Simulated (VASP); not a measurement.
**Results of a VASP single-point calculation on CaS (strained rocksalt)**

POSCAR

```
Ca S
 1.0000000000000000
    -0.0432887652000000    2.8046563143999999    2.8046563143999999
     2.8046563143999999   -0.0432887652000000    2.8046563143999999
     2.8046563143999999    2.8046563143999999   -0.0432887652000000
 Ca  S
   1   1
Cartesian
  0.0000000000000000  0.0000000000000000  0.0000000000000000
  2.7830119317999995  2.7830119317999995  2.7830119317999995
```

The gap between bands v and c is 2.67 eV. The least direct gap is 3.53 eV.

Band v is the last that the valence electrons fill when counted band by band, and c is the next. Levels in eV from the top of v:

```json
{"point": "Γ", "v−1": "-0.12", "v": "0.00", "c": "4.52", "c+1": "4.52"}
{"point": "X", "v−1": "-0.98", "v": "-0.86", "c": "2.67", "c+1": "6.14"}
{"point": "K", "v−1": "-1.98", "v": "-1.21", "c": "4.10", "c+1": "6.87"}
{"point": "L", "v−1": "-1.37", "v": "-1.37", "c": "5.67", "c+1": "6.71"}
{"point": "W", "v−1": "-1.91", "v": "-1.68", "c": "5.29", "c+1": "5.31"}
```

Which of these levels of theory gave these results?
A. HSE06
B. LDA
C. PBEsol
D. PBE
E. PBE0
F. r²SCAN
G. PBE with spin–orbit coupling

F.

The INCAR was:

```
LWAVE = .FALSE.
LASPH = .TRUE.
SIGMA = 0.01
NSW = 0
ENCUT = 520
NBANDS = 15
ALGO = Normal
LCHARG = .FALSE.
IBRION = -1
NELM = 120
PREC = Accurate
METAGGA = R2SCAN
ISIF = 2
EDIFF = 1E-7
ISMEAR = 0
LREAL = .FALSE.
```
